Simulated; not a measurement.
An input:

```yaml
crystal:
  lattice:
    - [-3.1438591665, 2.7384671052, 1.3370056165]
    - [2.7384671052, -3.1438591665, 1.3370056165]
    - [2.4158855365, 2.4158855365, -2.0794819193]
  atoms:
    - { symbol: Al, position: [0.9885491666, 0.0114508334, 0.0] }
    - { symbol: Al, position: [0.7614508334, 0.2385491666, 0.5] }
hamiltonian:
  xc: blyp
  pseudopotentials:
    kind: paw
    paw:
      Al: "pseudopotentials/Al.paw"
basis:
  ecutwfc: 420
  fft_grid_basis: typed
kpoints:
  mp_grid: { grid: [17, 17, 12], shift: [0, 0, 0] }
magnetization:
  spin_polarized: false
scf:
  occupations: { method: fermi_dirac, width: 0.1 }
  lower_state_search: "off"
output:
  stress: true
  write_density: true
  write_potential: true
  elf: true
  volumetric_format: npy
```

Terminal output

```
Engine: dft, x86_64-unknown-linux-gnu
Pseudopotentials: kind: paw
Pseudopotential: Al, paw, valence charge 3, recommended cutoff 420 eV (normal) 
Functional definition: BLYP
  parameter beta = 0.0042
  parameter a = 0.04918
  parameter b = 0.132
  parameter c = 0.2533
  parameter d = 0.349
  exchange = b88_x(beta = beta)
  correlation = lyp_c(a = a, b = b, c = c, d = d)
Crystal: 2 atoms, lattice volume = 33.042 Å³
Basis set: ecut = 420 eV, 653 PW (Γ), exchange–correlation on 60×60×54 points (8 copies of the dense FFT grid, shifted against one another)
Bands: 7, of which v1, the nominal top of the filled ones, is band 3 counted from 1 (2 counted from 0)
Symmetry: 4 space group operations
Space group: C2/c (ITA 15), of the structure as read, at distance tolerance 3.2e-5 Å
k-points: 927 of 3468
Non-local potential: Al, projectors of the file, l = 0: 2, l = 1: 2, l = 2: 1
PAW form: soft (Blöchl's): semilocal exchange-correlation on the pseudo side does not see the compensation charge
PAW frozen core: Al, regenerated for the run's functional, and the local potential with it (the file was generated under x = pbe(κ = 0.804, μ = 0.2195149727645171), c = pbe(β = 0.06672455060314922))
PAW one-centre angular grid: Al, 110 points (default); XC on 64 Gauss nodes
Initial density: superposition of atomic densities (neutral atoms: chi_scale 0, normalization atom), corrected by the library's trained network
Initial wavefunctions: pseudopotential atomic-orbital guess
Functional: x = b88, c = lyp
SCF iter   1: F=—  HF=-1080.886028 eV  |F-HF|=—  |Δ(HF+E_count)|=         —  Δρ=6.00e-3  dr2=1.56e-2  ethr=1.77e-3  ⟨swp⟩=5.1  Hψ=52862  notcnv=0
SCF iter   2: F=—  HF=-1080.884002 eV  |F-HF|=—  |Δ(HF+E_count)|=   2.03e-3  Δρ=3.97e-3  dr2=7.01e-3  ethr=2.60e-4  ⟨swp⟩=1.0  Hψ=13905  notcnv=0
SCF iter   3: F=—  HF=-1080.882713 eV  |F-HF|=—  |Δ(HF+E_count)|=   1.29e-3  Δρ=3.38e-4  dr2=8.95e-5  ethr=1.17e-4  ⟨swp⟩=1.0  Hψ=6475  notcnv=0
SCF iter   4: F=—  HF=-1080.882705 eV  |F-HF|=—  |Δ(HF+E_count)|=   7.17e-6  Δρ=2.15e-4  dr2=5.59e-5  ethr=1.49e-6  ⟨swp⟩=2.1  Hψ=8693  notcnv=0
SCF iter   5: F=—  HF=-1080.882691 eV  |F-HF|=—  |Δ(HF+E_count)|=   1.42e-5  Δρ=8.55e-5  dr2=8.77e-6  ethr=9.32e-7  ⟨swp⟩=1.1  Hψ=6689  notcnv=0
SCF iter   6: F=—  HF=-1080.882689 eV  |F-HF|=—  |Δ(HF+E_count)|=   2.33e-6  Δρ=1.55e-5  dr2=2.82e-7  ethr=1.46e-7  ⟨swp⟩=1.8  Hψ=8123  notcnv=0
SCF iter   7: F=-1080.882689 eV  HF=-1080.882689 eV  |F-HF|=2.24e-9  |Δ(HF+E_count)|=   6.76e-8  Δρ=1.65e-6  dr2=3.13e-9  ethr=1.67e-9  ⟨swp⟩=7.8  Hψ=33138  notcnv=0
SCF 1 converged in 7 iterations: F = -1080.882689 eV  dr2 = 3.13e-9
SCF converged after 7 iterations
Free energy (F): -1080.882689 eV
Harris-Foulkes:  -1080.882689 eV  (|F-HF|=2.24e-9)
Internal energy: -1080.855967 eV  (E = F + TS)
E sigma→0 (E₀):  -1080.869328 eV
Entropy (-TS):   -0.026722 eV (-13.361 meV/atom)
Fermi energy:    8.348098 eV
--- Per-component energies (eV) ---
  E_band       = 23.295188
  E_kinetic    = 46.627533
  E_local      = 15.653562  (includes V_loc(G=0)·N_el)
  E_nonlocal   = 22.778413
  E_hartree    = 0.887460
  E_xc         = -77.229696
  E_vxc        = -55.178715  (∫ρ·V_xc dr)
  E_paw        = -944.077047  (= ΣΔE_a)
  E_vpaw       = -8.360458  (= ΣTr[D̂ρ^β])
  E_aug_tail   = -0.000005  (compensation charges beyond the density's cutoff)
  E_ewald      = -145.520322
  E_core_change = 0.024135  (= ΣΔE_core)
  E_smearing   = -0.026722  (= −TS)
  E_closure    = 0.000000  (closes the sum)
  Σ components = -1080.882689   (vs F -1080.882689, Δ=0.00e0)
--- Stress (GPa, compression-positive) ---
        9.213217      -0.649579      -0.172098
       -0.649579       9.213217      -0.172098
       -0.172098      -0.172098       9.485903
  P = ⅓ Tr σ = 9.3041 GPa (93.041 kbar)
--- Band table (eV; the first three rows and the last of 927) ---
  k-point 0: bands = ["-2.7861", "5.0530", "6.1675", "13.2148", "13.8390", "16.7220", "17.9470"]
  k-point 1: bands = ["-2.6648", "5.1636", "6.2864", "11.1085", "15.9047", "16.8238", "17.5642"]
  k-point 2: bands = ["-2.3013", "5.4955", "6.6414", "8.8296", "16.1113", "16.4314", "17.1268"]
  k-point 926: bands = ["3.0347", "3.0347", "4.2044", "4.2044", "17.8801", "17.8801", "19.1678"]
```

The BLYP equation of state behind this (2 atoms in its input) took 4.5 s of wall time on 2 threads of AMD EPYC 9R45 (Zen 5). The host was shared, and the program was a development build.
